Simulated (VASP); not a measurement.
Crystal: CsBe3Ge3.

```
Cs Be Ge
1.0
     5.38798    0.00000    0.00000
     0.00000    5.38798    0.00000
     0.00000    0.00000    5.38798
Cs Be Ge
1 3 3
Cartesian
  0.0000 0.0000 0.0000
  0.0000 2.6940 2.6940
  2.6940 0.0000 2.6940
  2.6940 2.6940 0.0000
  2.6940 0.0000 0.0000
  0.0000 2.6940 0.0000
  0.0000 0.0000 2.6940
```

The cell was built by a generator and needn't be a form met in nature.

The cell isn't the ideal one: species swapped into the Ca3PCl3 type (Pm-3m, No. 221).

| Quantity | Value |
| --- | --- |
| Program | VASP 6.6.1 |
| Task | relaxation of cell and atoms |
| Functional | PBE |
| Potentials or basis | VASP PAW PBE potentials, release 64 (Cs_sv, Be, Ge_d) |
| Cutoff | 600 eV |
| k mesh | 8 × 8 × 8 |
| Occupations | gaussian, width 0.1 eV |
| Spin | no spin polarisation |

At the start: pressure 1.1 GPa; volume 22.34 Å³/atom.

How do energy, volume and symmetry change on relaxing?

Over 3 steps the energy falls by 2.3 meV/atom and the volume is 23.02 Å³/atom (+3.0 %); space group Pm-3m (No. 221, to 0.05 Å).

The path:
```
step  energy change (eV)  largest force (eV/Å)  pressure (GPa)  volume (Å³)
   1              0.0000                0.0000            1.13       156.41
   2             -0.0154                0.0000            0.26       160.01
   3             -0.0164                0.0000            0.01       161.13
```

Final structure:
```
Cs Be Ge
1.0
     5.44163    0.00000    0.00000
     0.00000    5.44163    0.00000
     0.00000    0.00000    5.44163
Cs Be Ge
1 3 3
Direct
  0.00000 0.00000 0.00000
  0.00000 0.50000 0.50000
  0.50000 0.00000 0.50000
  0.50000 0.50000 0.00000
  0.50000 0.00000 0.00000
  0.00000 0.50000 0.00000
  0.00000 0.00000 0.50000
```

Time and hardware: the PBE cell relaxation behind this (7 atoms in its input) needed 7.7 min of wall time on one MPI rank of Intel Xeon Platinum 8559C (Emerald Rapids). Command: `mpirun -np 1 vasp_std > vasp.out`. The host was shared with other jobs.
